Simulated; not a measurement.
Below is a relaxed structure of ZnCd3O4. The cell was found from a structure generator's guess, not taken from experiment.

Theory: DFT PBE, scalar-relativistic, plane waves, PAW. Cutoff 420 eV, Γ-centred mesh, Gaussian smearing, no spin polarisation.

```
CELL_PARAMETERS angstrom
3.32530 0.00000 0.00000
0.00000 3.32530 0.00000
0.00000 0.00000 9.26878
ATOMIC_POSITIONS crystal
Zn 0.00000 0.00000 0.00000
Cd 0.50000 0.50000 0.24153
Cd 0.00000 0.00000 0.50000
Cd 0.50000 0.50000 0.75847
O 0.00000 0.00000 0.23188
O 0.50000 0.50000 0.50000
O 0.00000 0.00000 0.76812
O 0.50000 0.50000 0.00000
```

Formation energies are uncorrected and refer to the elements' standard structures at the same level (O₂ as a molecule).

Task: Find its symmetry and describe it.

Result: P4/mmm (No. 123), with Zn and Cd ordered on rock salt sites. Conventional cell: a = 3.325 Å, c = 9.269 Å. Zn is surrounded by 2 O at 2.15 Å and 4 O at 2.35 Å; Cd on a site of symmetry 4mm is surrounded by 6 O at 2.24–2.40 Å; Cd on a site of symmetry 4/mmm is surrounded by 6 O at 2.35–2.49 Å; O on a site of symmetry 4mm is surrounded by 1 Zn at 2.15 Å and 5 Cd at 2.35–2.49 Å; 2 more sites not described.

Task: What is its formation energy per atom?

Result: −1.03 eV/atom.

Task: Is it a metal?

Result: Yes, bands cross the Fermi level on the 12×12×4 mesh, though with few states there, as in a semimetal.

The last run used a 12×12×4 mesh (in the run's order of axes) for its 8-atom cell and Gaussian smearing of 0.10 eV. The zero gap may come from the functional, which often closes small gaps. Symmetry constrained the relaxation, so the result can be a saddle point. Another cell of ZnCd3O4 relaxed alike, in P-4m2, lies 55 meV/atom lower, so this cell isn't the stable form at this level.

Wall-clock times with 8 atoms in the input, where recorded: PBE single point (3 runs), 9.1 to 46 s each; PBE cell relaxation (3 runs), 87 s to 2 min each. They ran on one thread of Intel Xeon at 2.7 GHz. Launch command: `dft run input.yaml --threads 1 --pin off --max-ram 2560MiB --backend cpu --events-out ev --progress --plain --runs-dir out`. The times give a sense of scale, and aren't a controlled comparison. The hosts were shared, and the program was a development build.
